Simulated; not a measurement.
**Structure search: one CuI candidate**

Theory: DFT PBE, scalar-relativistic, plane waves, PAW. Cutoff 420 eV, Gaussian smearing, Γ-centred meshes. Cell and atoms relax first on a coarse mesh and then on a finer one. In between, the cell is made exact in the group found at 0.06 Å. In metals the finer mesh still leaves noise of several meV/atom or more. The steps can't lower the symmetry of their start. Collinear spin, starting moments Cu 1.0 (×3) μB; they died out on the coarse mesh, so the last step has no spin.

Recipe of this trial structure of CuI: 4-connected net, two elements alternating (Pm-3m, No. 221). Its size is a rough estimate.

```
Cu I
1.0
     5.31360    0.00000    0.00000
     0.00000    5.31360    0.00000
     0.00000    0.00000    5.31360
Cu I
3 3
Direct
  0.00000 0.50000 0.00000
  0.00000 0.00000 0.50000
  0.50000 0.00000 0.00000
  0.50000 0.00000 0.50000
  0.50000 0.50000 0.00000
  0.00000 0.50000 0.50000
```

Energies over the elements count from the elements' standard structures at the same level, with no fitted energy shifts.

**Question.** What does it relax into?

**Answer.** The symmetry stays Pm-3m (No. 221). The volume per atom grows by 11.9 %, from 25.0 to 28.0 Å³. The shortest distance goes from 2.66 Å (Cu–I) to 2.76 Å (Cu–I). Conventional cell: a = 5.516 Å. Cu has 4 I at 2.76 Å; I has 4 Cu at 2.76 Å.

```
Cu I
1.0
     5.51588    0.00000    0.00000
     0.00000    5.51588    0.00000
     0.00000    0.00000    5.51588
Cu I
3 3
Direct
  0.00000 0.50000 0.00000
  0.00000 0.00000 0.50000
  0.50000 0.00000 0.00000
  0.50000 0.00000 0.50000
  0.50000 0.50000 0.00000
  0.00000 0.50000 0.50000
```

**Question.** Give its energy and gap.

**Answer.**

| Item | Value |
| --- | --- |
| Formation energy | +0.26 eV/atom |
| Gap on the 8×8×8 mesh of the 6-atom cell | 0 eV (a metal) |

A positive value: parting into the elements would lower its energy.

The last run used Gaussian smearing of 0.10 eV. Spin–orbit coupling, which can matter for I, is left out. No Hubbard U is applied to the 3d shell of Cu. The reference form of I is held partly by dispersion forces, which this level lacks. Symmetry constrained the relaxation, so the result can be a saddle point.

Wall times with 6 atoms in the input, where recorded: PBE single point, 45 s; PBE cell relaxation (2 runs), 2.4 to 2.9 min each. They ran on one thread of Intel Xeon at 2.5 GHz (Skylake/Cascade Lake). Launch command: `dft run input.yaml --threads 1 --pin off --max-ram 2560MiB --backend cpu --events-out ev --progress --plain --runs-dir out`. Each time covers all that its run computed. The hosts were shared with other jobs. The program was a development build.
